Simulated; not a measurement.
**CuI: a single-point run**

Wanted: a converged single-point run for CuI, and a check of what comes out. The structure is shown as the input types it.

Computed with an electronic-structure code (density functional or hybrid calculation with the settings of its input, plane waves (as first typed), unless a step's input says otherwise).

3 further runs of the same task are left out: 3 that didn't finish.

**1. The structure to begin with**

Symmetry: F-43m, No. 216, cubic system. The conventional cell has a = 6.024 Å, b = 6.024 Å, c = 6.024 Å, α = 90.00°, β = 90.00°, γ = 90.00°. Cu (site symmetry -43m) is surrounded by 4 I at 2.61 Å. I (site symmetry -43m) is surrounded by 4 Cu at 2.61 Å.

Coordinates:

```
Cu I
1.0
     0.00000    3.01203    3.01203
     3.01203    0.00000    3.01203
     3.01203    3.01203    0.00000
Cu I
1 1
Cartesian
  0.0000 0.0000 0.0000
  1.5060 1.5060 1.5060
```

**2. The run**

Input file input.yaml:

```yaml
crystal:
  lattice:
    - [0.0, 3.0120290156, 3.0120290156]
    - [3.0120290156, 0.0, 3.0120290156]
    - [3.0120290156, 3.0120290156, 0.0]
  atoms:
    - { symbol: Cu, position: [0.0, 0.0, 0.0] }
    - { symbol: I, position: [0.25, 0.25, 0.25] }
kpoints:
  mp_grid: { grid: [6, 6, 6] }
hamiltonian:
  xc: pbesol
scf:
  occupations: { method: fixed }
  n_extra_bands: 4
  max_iter: 62
output:
  forces: true
  stress: true
  eigenvalues: true
basis:
  ecutwfc: 80
```

On the command line:

```
$ dft run input.yaml --threads 4 --pin off --max-ram 3686MiB --backend cpu --events-out ev --progress --plain --runs-dir out
```

**Question.** How will this run end, and is anything wrong with its input?

The run converged and reported no error, with warnings (band overlap at count, cutoff below recommended, metallic iterate). It gives a pressure of -379 GPa, which is large.

The suspect setting: basis.ecutwfc is 80. The basis cutoff is far too low: the plane waves can't represent the orbitals near the cores. The potentials' recommended cutoff is 420 eV.

The test: delete basis.ecutwfc (the default then holds).

Of two timed runs behind this (inputs of 2 atoms), the shorter took 1 s of wall time and the longer 1.7 s, on 4 threads of Intel Xeon Platinum 8488C (Sapphire Rapids). Among them: PBEsol single point, 1 s. The hosts were shared with other jobs. The program was a development build.
